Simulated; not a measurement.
Run, CuPt₃

Input file of the program:

```yaml
crystal:
  lattice:
    - [3.810566, 0.0, 0.0]
    - [0.0, 3.810566, 0.0]
    - [0.0, 0.0, 3.810566]
  atoms:
    - { symbol: Pt, position: [0.0, 0.5, 0.5] }
    - { symbol: Pt, position: [0.5, 0.0, 0.5] }
    - { symbol: Pt, position: [0.5, 0.5, 0.0] }
    - { symbol: Cu, position: [0.0, 0.0, 0.0] }
  symmetry: { tolerance: 0.0003 }
kpoints:
  mp_grid: { grid: [9, 9, 9], shift: [0, 0, 0] }
  band_path:
    path:
      - [0.0, 0.0, 0.0]
      - [0.0, 0.5, 0.0]
      - [0.5, 0.5, 0.0]
      - [0.0, 0.0, 0.0]
      - [0.5, 0.5, 0.5]
      - [0.0, 0.5, 0.0]
      - [0.5, 0.5, 0.5]
      - [0.5, 0.5, 0.0]
    npoints: 8
magnetization:
  spin_polarized: false
scf:
  occupations: { method: fermi_dirac, width: 0.1046 }
  lower_state_search: "off"
  max_iter: 200
hamiltonian:
  pseudopotentials: { kind: paw }
  xc: pbe
basis:
  ecutwfc: 420
  fft_grid_basis: typed
output:
  forces: true
  stress: true
  eigenvalues: true
  bader: true
  populations: true
  elf: true
  write_potential: true
  volumetric_format: npy
  dos:
    e_range: [-12, 8]
    de: 0.05
    projected: { site_lists: { Cu: [Cu], Pt: [Pt] } }
checkpoint:
  read: saved_state
```

The saved state is an earlier solution for the same cell, perhaps on another mesh. 

Excerpt of what it printed:

```
SCF iter   1: F=—  Δρ=2.05e-3  dr2=1.33e-3
SCF iter   2: F=—  Δρ=9.92e-4  dr2=3.22e-4
SCF iter   3: F=—  Δρ=4.06e-4  dr2=6.27e-5
SCF iter   4: F=—  Δρ=8.87e-5  dr2=2.54e-6
SCF iter   5: F=—  Δρ=3.47e-5  dr2=5.75e-7
SCF iter   6: F=-44194.5299 eV  Δρ=6.99e-6  dr2=2.74e-8
Free energy (F): -44194.5299 eV
Harris-Foulkes:  -44194.5299 eV  (|F-HF|=5.17e-8)
Internal energy: -44194.4221 eV  (E = F + TS)
E sigma→0 (E₀):  -44194.4760 eV
Entropy (-TS):   -0.1078 eV (-26.949 meV/atom)
Fermi energy:    22.8204 eV
--- Stress (GPa, compression-positive) ---
       18.0173       0.0000       0.0000
        0.0000      18.0173       0.0000
        0.0000       0.0000      18.0173
  P = ⅓ Tr σ = 18.0173 GPa (180.173 kbar)
```

Total energies depend on the potentials used, so only differences within one code and one set of settings carry meaning.

Origin: a known structure type with other elements, at an estimated volume, so it need not be a known compound. Caveats: atoms or cell far from equilibrium.

The run behind this (4 atoms in its input) needed 32 s of wall time on one thread (processor not recorded). The program was a development build.
